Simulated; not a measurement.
# k/cubic_perovskite: the band gap up the ladder of functionals

The task here is to estimate one member of a computed series from the others.

The runs shown are made with an electronic-structure code. PAW datasets, plane waves. Simulation only: spin-unpolarised, and no claim that this is the phase found in nature.

## The cell

The cell was relaxed beforehand with r2SCAN.

The symmetry is P4/mmm (No. 123, tetragonal); a = 3.951 Å, c = 7.899 Å in the conventional setting, 12.33 Å³ an atom. Around Ba lie 12 O at 2.79–2.84 Å; around Ti lie 6 O at 1.93–2.01 Å; around O lie 2 Ti at 1.98 Å and 2 Sr at 2.75 Å and 2 Ba at 2.84 Å; around O lie 2 Ti at 2.01 Å and 4 Ba at 2.79 Å; around Sr lie 12 O at 2.75–2.79 Å.

Structure file:

```
Ba Ti O Sr
1.0
     3.95130    0.00000    0.00000
     0.00000    3.95130    0.00000
     0.00000    0.00000    7.89928
Ba Ti O Sr
1 2 6 1
Direct
  0.00000 0.00000 0.00000
  0.50000 0.50000 0.25505
  0.50000 0.50000 0.74495
  0.00000 0.50000 0.25831
  0.50000 0.00000 0.25831
  0.50000 0.50000 0.00000
  0.00000 0.50000 0.74169
  0.50000 0.00000 0.74169
  0.50000 0.50000 0.50000
  0.00000 0.00000 0.50000
```

The first run:

input.yaml reads:

```yaml
crystal:
  lattice:
    - [3.9513020016, 0.0, 0.0]
    - [0.0, 3.9513020016, 0.0]
    - [0.0, 0.0, 7.8992839114]
  atoms:
    - { symbol: Ba, position: [0.0, 0.0, 0.0] }
    - { symbol: Ti, position: [0.5, 0.5, 0.2550472812] }
    - { symbol: O, position: [0.0, 0.5, 0.258305055] }
    - { symbol: O, position: [0.5, 0.0, 0.258305055] }
    - { symbol: O, position: [0.5, 0.5, 0.0] }
    - { symbol: Sr, position: [0.0, 0.0, 0.5] }
    - { symbol: Ti, position: [0.5, 0.5, 0.7449527188] }
    - { symbol: O, position: [0.0, 0.5, 0.741694945] }
    - { symbol: O, position: [0.5, 0.0, 0.741694945] }
    - { symbol: O, position: [0.5, 0.5, 0.5] }
kpoints:
  mp_grid: { grid: [6, 6, 4] }
  band_path:
    path:
      - [[0.0, 0.0, 0.0], [0.0, 0.5, 0.0], [0.5, 0.5, 0.0], [0.0, 0.0, 0.0], [0.0, 0.0, 0.5], [0.0, 0.5, 0.5], [0.5, 0.5, 0.5], [0.0, 0.0, 0.5]]
      - [[0.0, 0.5, 0.0], [0.0, 0.5, 0.5]]
      - [[0.5, 0.5, 0.0], [0.5, 0.5, 0.5]]
    npoints: 10
hamiltonian:
  xc: pbe
scf:
  occupations: { method: fermi_dirac, width: 0.02 }
  n_extra_bands: 6
output:
  forces: true
  stress: true
  eigenvalues: true
  write_density: true
  write_potential: true
  elf: true
  volumetric_format: npy
```

The run is started by

```
> dft run input.yaml --threads 2 --pin off --max-ram 29491MiB --backend cpu --events-out ev --progress --plain --runs-dir out
```

Among the steps run: PBE bands along the symmetry lines; Single point with r2SCAN; HSE06 at the same geometry; PBE+SOC; PBE0 at the same geometry.

One of the session's tables, all rows but one given; the rest of the session is left out.

```
  level  gap (eV)
    PBE      1.85
 r2SCAN      2.21
  HSE06      3.26
PBE+SOC      1.84
   PBE0         ?
```

**Question.** Estimate the row for PBE0.

As computed: gap (eV): 4.00. In the column «gap (eV)» it is the highest.

Meshes: PBE 6×6×4, r2SCAN 6×6×4, HSE06 4×4×2, PBE+SOC 6×6×4, PBE0 4×4×2

What this shows: PBE+SOC gives the least gap, 1.84 eV, and PBE0 the largest, 4.00 eV. PBE reaches 57 % of the HSE06 value, and r2SCAN 68 %. PBE0 lies 0.75 eV above HSE06, which differs from it by screening the long-range exchange.

Limits of these values: Warnings in the runs' records: stress scf threshold loose, stress exchange threshold loose.

Time and hardware: 5 timed runs behind this (inputs of 10 atoms) took 9.4 to 37 s of wall time each (median 12 s), on 2 threads of AMD EPYC 7R13 (Zen 3), plus one NVIDIA H100 GPU for 3 of the runs. Of these: PBE band structure, 9.4 s on 2 threads; r2SCAN single point, 12 s on 2 threads; PBE0 single point, 35 s on one NVIDIA H100 GPU, with 2 threads; HSE06 single point, 37 s on one NVIDIA H100 GPU, with 2 threads. The times give a sense of scale, and aren't a controlled comparison. The hosts were shared, and the program was a development build.
